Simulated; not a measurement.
A free-standing buckled honeycomb monolayer of Bi was relaxed with 5 functionals, cell and atoms free, the symmetry of the start kept (meshes: PBE 6×6×1, r2SCAN 6×6×1, PBEsol 6×6×1, LDA 6×6×1, HSE06 6×6×1). The structure was generated, not taken from experiment, and needn't be the ground state; spin polarisation is off.

The HSE06 result:
```
Bi
1.0
     4.29935    0.00000    0.00000
    -2.14968    3.72335    0.00000
     0.00000    0.00000   27.05307
Bi
2
Direct
  0.33333 0.66667 0.31289
  0.66667 0.33333 0.37563
```
Periodic in the plane only; c spans the vacuum.

The sheet's in-plane cell has a = 4.299 Å, b = 4.299 Å (γ = 120.0°), and its outermost atoms lie 1.70 Å apart along the normal. Around Bi lie 3 Bi at 3.01 Å.

Question: Order the functionals by the relaxed area, smallest first.
A. HSE06
B. r2SCAN
C. PBEsol
D. PBE
E. LDA

Answer: E (7.74 Å²/atom), C (7.88 Å²/atom), A (8.00 Å²/atom), B (8.06 Å²/atom), D (8.19 Å²/atom).

Question: How does the cell change with PBEsol?

Answer: a = 4.265 Å; the area differs by -1.6 % from HSE06's. Around Bi lie 3 Bi at 3.00 Å.

Question: How does the cell change with r2SCAN?

Answer: a = 4.315 Å; the area differs by +0.7 % from HSE06's. Bi is surrounded by 3 Bi at 3.02 Å.

Question: Held at the r2SCAN cell, what mean stress do LDA and PBE find, and does its sign point to their own minimum?

Answer: Yes. LDA -1.06 N/m, and its relaxed area is -4.0 % from r2SCAN's; PBE +0.38 N/m, and its relaxed area is +1.6 % from r2SCAN's. Compression counts positive, so a positive stress asks for a larger cell.

Cost: 7 timed runs behind this (inputs of 2 atoms) took 6.7 s to 2.8 min of wall time each (median 22 s), on 2 threads of AMD EPYC 7R13 (Zen 3), plus one NVIDIA H100 GPU for 5 of the runs. For example: LDA single point, 6.7 s on 2 threads; HSE06 relaxation, 2.8 min on one NVIDIA H100 GPU, with 2 threads. This isn't a like-for-like benchmark. The hosts were shared, so the times are rough. The program was a development build.
